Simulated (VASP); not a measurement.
A run of VASP 6.6.1:

The input INCAR:

```
ALGO = Fast
EDIFF = 1E-6
EDIFFG = -0.02
ENCUT = 600
IBRION = 2
ISIF = 3
ISMEAR = 0
LASPH = T
LATTICE_CONSTRAINTS = .FALSE. .FALSE. .TRUE.
LCHARG = F
LREAL = F
LWAVE = F
NELM = 80
NSW = 40
PREC = Accurate
SIGMA = 0.02
```

KPOINTS

```
k-points
0
Gamma
  7 5 7
```

File POSCAR:

```
InSb
1.0
    4.6660026785      0.0000000000      0.0000000000
    0.0000000000      6.5987242700      0.0000000000
    0.0000000000      0.0000000000      4.7198360397
In Sb
2 2
Direct
    0.0000000000      0.0000000000      0.0000000000
    0.5000000000      0.5000000000      0.5000000000
    0.0000000000      0.2500000000      0.5000000000
    0.5000000000      0.7500000000      0.0000000000
```

Potentials or basis: VASP PAW LDA potentials, release 64 (In_d, Sb).

Command:

```sh
$ cat potpaw_LDA.64/In_d/POTCAR potpaw_LDA.64/Sb/POTCAR > POTCAR
$ mpirun -np 1 vasp_std > vasp.out
```

Hardware: 1 thread of Intel(R) Xeon(R) 6975P-C (Granite Rapids) (shared host).

Q: How long does it take, and how much memory?

A: It took 6.1 min on 1 thread of Intel(R) Xeon(R) 6975P-C (Granite Rapids), with other jobs on the host, peak memory 0.36 GiB. Counts: scf iterations 73, k points 48, ion steps 8.
